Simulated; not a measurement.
# BaAl4: the cost of one run

Method: DFT LDA, scalar-relativistic, plane waves, PAW.

## 1. The starting structure

Symmetry: I4/mmm, No. 139, tetragonal system. Conventional cell: a = 4.563 Å, b = 4.563 Å, c = 11.355 Å, α = 90.00°, β = 90.00°, γ = 90.00°. Ba (site symmetry 4/mmm) has 16 Al at 3.50 to 3.64 Å as nearest neighbours. Al (site symmetry -4m2) is surrounded by 4 Al at 2.72 Å. Al (site symmetry 4mm) has 5 Al at 2.72 Å as nearest neighbours.

As a file:

```xyz
5
Lattice="-2.2816 2.2816 5.6775 2.2816 -2.2816 5.6775 2.2816 2.2816 -5.6775" Properties=species:S:1:pos:R:3 pbc="T T T"
Ba    0.0000    0.0000    0.0000
Al    2.2816    0.0000    2.8388
Al    0.0000    2.2816    2.8388
Al    0.0000    0.0000    4.3156
Al    0.0000    0.0000    7.0395
```

The structure comes from the Materials Project (structure only).

(A quick probe on a coarse mesh, which set the mesh and smearing, is not shown.)

## 3. Full relaxation

Input file input.yaml:

```yaml
crystal:
  lattice:
    - [-2.2816441538, 2.2816441538, 5.6775412983]
    - [2.2816441538, -2.2816441538, 5.6775412983]
    - [2.2816441538, 2.2816441538, -5.6775412983]
  atoms:
    - { symbol: Ba, position: [0.0, 0.0, 0.0] }
    - { symbol: Al, position: [0.25, 0.75, 0.5] }
    - { symbol: Al, position: [0.75, 0.25, 0.5] }
    - { symbol: Al, position: [0.38006012, 0.38006012, 0.0] }
    - { symbol: Al, position: [0.61993988, 0.61993988, 0.0] }
basis:
  ecutwfc: 420
kpoints:
  mp_grid: { grid: [12, 12, 12] }
hamiltonian:
  xc: lda
scf:
  occupations: { method: gaussian, width: 0.1 }
output:
  forces: true
  stress: true
  eigenvalues: true
relax:
  adjacent_minimum: "off"
  f_tol: 0.005
  max_steps: 80
  cell: { stress_tol: 0.05 }
```

Command:

```bash
dft run input.yaml --threads 2 --pin off --max-ram 5120MiB --backend cpu --events-out ev --progress --plain --runs-dir out
```

**Question.** How long does this run take on 2 threads of Arm Neoverse N1, shared host, and how much memory does it need?

About 81 s, with a peak of 0.57 GiB.
